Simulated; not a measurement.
## What a trial cell of Si3Os relaxes into

Level of theory: DFT PBE, scalar-relativistic, plane waves, PAW. Cutoff 420 eV, Γ-centred k mesh, Gaussian smearing, no spin polarisation in the final step.

The start puts Si3Os on the ReO3 structure type (Pm-3m, No. 221), with Os in place of Re, Si in place of O, at a guessed volume.

```xyz
4
Lattice="4.1840 0.0000 0.0000 0.0000 4.1840 0.0000 0.0000 0.0000 4.1840" Properties=species:S:1:pos:R:3 pbc="T T T"
Si    2.0920    0.0000    0.0000
Si    0.0000    2.0920    0.0000
Si    0.0000    0.0000    2.0920
Os    0.0000    0.0000    0.0000
```

Cell and atoms relax at zero pressure; the relaxation can't lower the symmetry of the start. After a coarse first stage the cell is made exact in the group found at 0.06 Å.

Energies over the elements count from the elements' standard structures at the same level, with no empirical corrections.

Problem. Describe the relaxed structure.

Solution. It keeps Pm-3m (No. 221). The result has the ReO3 structure. Conventional cell: a = 4.667 Å. Around Si lie 2 Os at 2.33 Å; around Os lie 6 Si at 2.33 Å.

Space group Pm-3m (No. 221). a = 4.667 Å, b = 4.667 Å, c = 4.667 Å, α = 90.00°, β = 90.00°, γ = 90.00°
```
atom site symmetry x y z
  Si    3d    4/mm.m  0.5000  0.0000  0.0000
  Os    1a m-3m  0.0000  0.0000  0.0000
```

Problem. What are its volume, energy, density and gap?

Solution. The volume per atom is 25.42 Å³, the density is 4.48 g/cm³ and the energy over the elements is 0.74 eV/atom. The gap on the 10×10×10 mesh is 0 eV (a metal).

The final run used a 10×10×10 mesh on its 4-atom cell and 0.10 eV smearing. For metals, differences of a few meV/atom aren't resolved. Spin–orbit coupling is left out. Symmetry constrained the relaxation, so the result can be a saddle point. The steps took roughly 21 core-seconds in all.

Cost: 3 runs of about 0.35 core-minutes in all, on AMD EPYC 7B13 (Zen 3) (shared hosts).